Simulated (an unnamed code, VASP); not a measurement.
## Two plane-wave programs on CdS

```
CELL_PARAMETERS angstrom
0.00000 2.96348 2.96348
2.96348 0.00000 2.96348
2.96348 2.96348 0.00000
ATOMIC_POSITIONS crystal
Cd 0.00000 0.00000 0.00000
S 0.25000 0.25000 0.25000
```

The cell was built by a generator and needn't be a form met in nature.

Alike in both runs: functional PBE; k mesh 8 × 8 × 8; occupations gaussian, width 0.02 eV; no spin polarisation.

The unnamed code relaxed the structure, and its values are those at the end. VASP's run is a single point on that final structure, the one shown.

|  | VASP | unnamed code |
| --- | --- | --- |
| version | VASP 6.6.1 | unnamed code |
| potentials or method | VASP PAW PBE potentials, release 64 (Cd, S) | scalar-relativistic, plane waves, PAW |
| plane-wave cutoff (eV) | 520 | 420 |
| valence electrons in the cell | 18 | 26 |

|  | VASP | unnamed code | unnamed code less VASP |
| --- | --- | --- | --- |
| gap on the k mesh at the Fermi level (eV) | 1.04 | 1.04 | -0.003 |
| least direct gap on the mesh (eV) | 1.04 | 1.04 | -0.003 |
| pressure (GPa) | 0.3 | 0.0 | -0.28 |

The two sets of potentials don't hold the same shells in valence.

PBE gaps usually lie below the measured ones, often by a third to a half.

Cost of the runs:

|  | unnamed code | VASP |
| --- | --- | --- |
| wall time | 3.1 s | not given |
| run on | 4 threads | 1 core |
| processor | Arm Neoverse V1 | Intel Xeon Platinum 8559C (Emerald Rapids) |
| launch command | `dft run input.yaml --threads 4 --pin off --max-ram 10240MiB --backend cpu --events-out ev --progress --plain --runs-dir out` | `mpirun -np 1 vasp_std > vasp.out` |

Each run was timed once on a shared host, so it is rough. The unnamed code's time covers its whole relaxation, of 4 steps. The unnamed code was a development build. These times show the scale of the cost.
